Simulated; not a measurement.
Level of theory: DFT PBE, scalar-relativistic, plane waves, PAW. Settings: cutoff 420 eV, Γ-centred meshes spaced at most about 0.3 Å⁻¹, and about 0.25 Å⁻¹ or finer for metals (2π included), Gaussian smearing. No spin polarisation.

Temperature and zero-point effects are left out.

Question: Order these relaxed structures of Al₂H by energy, lowest first, with the energy over the lowest of them.
1.

```xyz
6
Lattice="4.6789 -2.1291 0.0000 4.6789 2.1291 0.0000 0.0000 0.0000 4.0896" Properties=species:S:1:pos:R:3 pbc="T T T"
Al    6.0761   -0.8866    1.0224
Al    3.2817   -0.8866    1.0224
Al    6.0761    0.8866    3.0672
Al    3.2817    0.8866    3.0672
H     4.6789    1.9699    3.0672
H     4.6789   -1.9699    1.0224
```

2.

```xyz
6
Lattice="-2.7377 2.7377 2.4058 2.7377 -2.7377 2.4058 2.7377 2.7377 -2.4058" Properties=species:S:1:pos:R:3 pbc="T T T"
Al    0.9294    3.6671    0.0000
Al    1.8082    0.9294    0.0000
Al    1.8082   -0.9294    2.4058
Al    0.9294    1.8082    2.4058
H     0.0000    0.0000    1.2029
H     0.0000    0.0000    3.6088
```

Answer: 1 (0 meV/atom), 2 (88 meV/atom). Forms: cell 1 Cmcm; cell 2 I4/mcm. Counting H atoms around Al (those within 1.25 times the shortest such distance or 1.15 times the sum of covalent radii; the shortest distance is added where it is long for a bond): cell 1 has Al 1; cell 2 has Al 4 from 2.4 Å. Both come from invented guesses. The lowest form computed isn't among them: it has space group Pmmn (No. 59), 12.8 Å³/atom and lies 53 meV/atom below the best shown. Even the lowest of the cells shown lies +0.26 eV/atom against the elements.

With hydrogen, zero-point motion can shift such differences by 10 meV/atom or more. Cells relaxed within their symmetry can be saddle points. Some types were kept out of the candidates beforehand, so the set may lack a known form.
